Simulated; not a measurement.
## Is this Cd3Se2S stable against decomposition?

Method: DFT PBE, scalar-relativistic, plane waves, PAW. All cells share a 420 eV cutoff and Γ-centred k meshes spaced at most about 0.3 Å⁻¹ (2π included). No spin polarisation.

The zero of energy is the elements' standard structures at the same level; no fitted shifts are applied.

All energies are static (0 K, no zero-point motion). The reference forms of S and Se are held partly by dispersion forces, which this level lacks.

The competitors are the elements and 6 reference phases of this chemical system (from databases or known types: Cd2S, Cd2SeS, CdS, CdS2, CdSe, CdSe2), relaxed at the same level; other known phases may be missing.

The candidate was reached from: Se and S ordered on zinc blende sites.

```
CELL_PARAMETERS angstrom
-2.15942 2.15942 9.14979
2.15942 -2.15942 9.14979
2.15942 2.15942 -9.14979
ATOMIC_POSITIONS crystal
Cd 0.67216 0.67216 0.00000
Cd 0.32784 0.32784 0.00000
Cd 0.00000 0.00000 0.00000
Se 0.41386 0.91386 0.50000
Se 0.08614 0.58614 0.50000
S 0.75000 0.25000 0.50000
```

The lowest competing mixture at this composition:

| phase | space group | source | share of atoms | ΔE_f (eV/atom) |
| --- | --- | --- | --- | --- |
| CdS | P6_3mc (No. 186) | COD | 0.3333 | -0.660 |
| CdSe | F-43m (No. 216) | Materials Project | 0.6667 | -0.633 |

**Question.** What are the hull's energy here, the candidate's formation energy and its margin?

**Answer.** The hull lies at -0.642 eV/atom, the weighted sum of the last column. The candidate has -0.636 eV/atom, which is 6 meV/atom above it (5 meV/atom from unrounded values). The candidate matches no cell in the subsets of the Crystallography Open Database and the Materials Project at hand. Such a margin is small enough for a metastable phase. Whether it is a true minimum wasn't tested by phonons.
